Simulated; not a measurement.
Level of theory: DFT PBE, scalar-relativistic, plane waves, PAW. All cells share a 420 eV cutoff and Γ-centred k meshes spaced at most about 0.3 Å⁻¹ (about 0.25 or finer for metals, 2π included). No spin polarisation in the final relaxations.

Temperature and zero-point effects are left out. All come from trial cells, and lower structures may exist.

Question: Order these relaxed structures of Al₂VN₃ by energy, lowest first, with the energy over the lowest of them.
A.

```xyz
6
Lattice="1.4184 0.8189 7.3095 -1.4184 0.8189 7.3095 0.0000 -1.6379 7.3095" Properties=species:S:1:pos:R:3 pbc="T T T"
Al    0.0000    0.0000   10.8931
Al    0.0000    0.0000    1.2313
V     0.0000    0.0000   13.4168
N     0.0000    0.0000    4.8041
N     0.0000    0.0000    7.4164
N     0.0000    0.0000   17.0583
```

B.

```xyz
6
Lattice="2.8091 0.0000 0.0000 -1.4045 2.4327 0.0000 0.0000 0.0000 7.7669" Properties=species:S:1:pos:R:3 pbc="T T T"
Al    1.4045    0.8109    5.1743
Al    1.4045    0.8109    2.5926
V     1.4045    0.8109    0.0000
N     0.0000    1.6218    6.4535
N     0.0000    1.6218    1.3135
N     0.0000    1.6218    3.8835
```

C.

```xyz
12
Lattice="4.9654 0.0000 0.0000 0.0000 2.8494 0.0000 -0.0864 0.0000 7.2455" Properties=species:S:1:pos:R:3 pbc="T T T"
Al    0.3925    2.1371    2.4694
Al    2.8389    0.7124    2.4146
Al    4.4865    0.7124    4.7761
Al    2.0402    2.1371    4.8310
V     1.0930    0.7124    0.0162
V     3.7860    2.1371    7.2294
N     0.3690    2.1371    5.9015
N     2.8495    0.7124    5.9907
N     4.5100    0.7124    1.3440
N     2.0296    2.1371    1.2548
N     1.2080    0.7124    3.6230
N     3.6710    2.1371    3.6225
```

Answer: A (0 meV/atom), C (55 meV/atom), B (382 meV/atom). Forms: A R3m; C Al and V ordered on rock salt sites, P2_1/m; B Al and V ordered on tungsten carbide sites, P-6m2. Counting N atoms around Al and V (those within 1.25 times the shortest such distance or 1.15 times the sum of covalent radii): A has Al 6, V 6; C has Al 6, V 6; B has Al 6, V 6.

Trial moments died out on the coarse mesh in P2_1/m and P-6m2; another magnetic start might hold. Cells relaxed within their symmetry can be saddle points. The R3m cell of Al2VN3 came from shaking the P-6m2 one. Some types were kept out of the candidates beforehand, so the set may lack a known form.

Time and hardware: 7 of the runs behind this (inputs of 6 to 12 atoms; 1 unconverged or failed) lasted 12 s to 5.9 min of wall time each (median 60 s), on one thread of Intel Xeon Platinum 8259CL (Skylake/Cascade Lake). Among them: PBE single point (3 runs), 12 to 80 s each; PBE cell relaxation (3 runs), 42 s to 5.9 min each. Launch command: `dft run input.yaml --threads 1 --pin off --max-ram 2560MiB --backend cpu --events-out ev --progress --plain --runs-dir out`. The times give a sense of scale, and aren't a controlled comparison. The hosts were shared with other jobs. The program was a development build.
